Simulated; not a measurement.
Theory: DFT PBE, scalar-relativistic, plane waves, PAW. Settings: cutoff 420 eV, Γ-centred meshes spaced at most about 0.3 Å⁻¹, and about 0.25 Å⁻¹ or finer for metals (2π included), Gaussian smearing. No spin polarisation in the final relaxations.

These are static total energies at zero pressure. All come from trial cells, and lower structures may exist.

Question: Which of these relaxed structures of LuSb is the lowest in energy?
A. Space group P6/mmm (No. 191), hexagonal, a = 3.403 Å, c = 6.077 Å. Around Lu lie 2 Sb at 3.04 Å and 6 Lu at 3.40 Å; Sb has 2 Lu at 3.04 Å and 6 Sb at 3.40 Å.
B. Space group Pm-3m (No. 221), cubic, a = 3.741 Å. Lu has 8 Sb at 3.24 Å and 6 Lu at 3.74 Å; Sb is surrounded by 8 Lu at 3.24 Å and 6 Sb at 3.74 Å.
C. Space group Fd-3m (No. 227), cubic, a = 7.499 Å. Lu has 4 Sb at 3.25 Å, 4 Lu at 3.25 Å and 6 Sb at 3.75 Å; Sb is surrounded by 4 Lu at 3.25 Å, 4 Sb at 3.25 Å and 6 Lu at 3.75 Å.

Answer: B. It has the caesium chloride type, space group Pm-3m (No. 221); the next, C, with the NaTl (B32) type, space group Fd-3m (No. 227), lies 0.46 eV/atom higher. Counting Sb atoms around Lu (those within 1.25 times the shortest such distance or 1.15 times the sum of covalent radii; a plus sign parts nearer from farther groups), the lowest has Lu 8 and the next has Lu 4+6.

These runs have no spin–orbit coupling, which can matter for Sb. Cells relaxed within their symmetry can be saddle points. Some types were kept out of the candidates beforehand, so the set may lack a known form.

Run times: 3 of the runs behind this (PBE cell relaxation; inputs of 2 to 4 atoms) took 57 to 96 s of wall time each, on one thread of Arm Neoverse V1. Launch command: `dft run input.yaml --threads 1 --pin off --max-ram 2048MiB --backend cpu --events-out ev --progress --plain --runs-dir out`. The hosts were shared, and the program was a development build.
